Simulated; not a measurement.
NbN under strain — ¹⁴N nuclear quadrupole resonance

Cell: an entry of the Crystallography Open Database (COD), relaxed with PBE at fixed cell and then changed (z compressed by 2 %, ions relaxed).

```yaml
crystal:
  lattice:
    - [2.96700, 0.00000, 0.00000]
    - [-1.48350, 2.56950, 0.00000]
    - [0.00000, 0.00000, 5.42724]
  atoms:
    - { symbol: Nb, position: [0.33333, 0.66667, 0.25000] }
    - { symbol: Nb, position: [0.66667, 0.33333, 0.75000] }
    - { symbol: N, position: [0.00000, 0.00000, 0.00000] }
    - { symbol: N, position: [0.00000, 0.00000, 0.50000] }
```

Atom numbers follow the list; atoms alike are taken as one site, whose name carries the number of the first.

Level of theory: DFT, PBE, plane waves and PAW, scalar-relativistic, collinear spin, 420 eV cutoff, Γ-centred 18×18×9 k-points, Fermi–Dirac smearing 0.05 eV. Start moments as typed (μB): 2 on each Nb, none on the rest.

¹⁴N: I = 1, Q = 20.44 mb (year-2017 value). Static lattice, zero field.

(1) Predict the zero-field ¹⁴N lines of each site.

## Answers

(1) For I = 1 the lines are ν± = (3/4)|C_Q|(1 ± η/3) and ν₀ = |C_Q|η/2.

```
site  atoms  V_zz (10²¹ V/m²)  C_Q (MHz)     η  line frequencies (MHz)
   N   3, 4             -1.10     -0.542  0.00                   0.406
```

An axis of threefold or higher order runs through N, so V_zz lies along it and η is zero.

With no gap above 0.1 eV, as in a metal, the gradients can converge slowly in k. Without spin–orbit coupling (the program notes it for Nb) the gradients can shift by some per cent, and by up to a factor of two, as the program warns. At this changed cell the PBE pressure is 13 GPa. The start moments die out, and the run ends without spin.

Time and hardware: the run behind this (4 atoms in its input) took 19 s of wall time on one thread of AMD EPYC 9R14 (Zen 4), with a peak memory of 0.64 GiB. The command was `dft run input.yaml --threads 1 --pin off --max-ram 3072MiB --backend cpu --events-out ev --progress --plain --runs-dir out`. The host was shared with other jobs. The program was a development build.
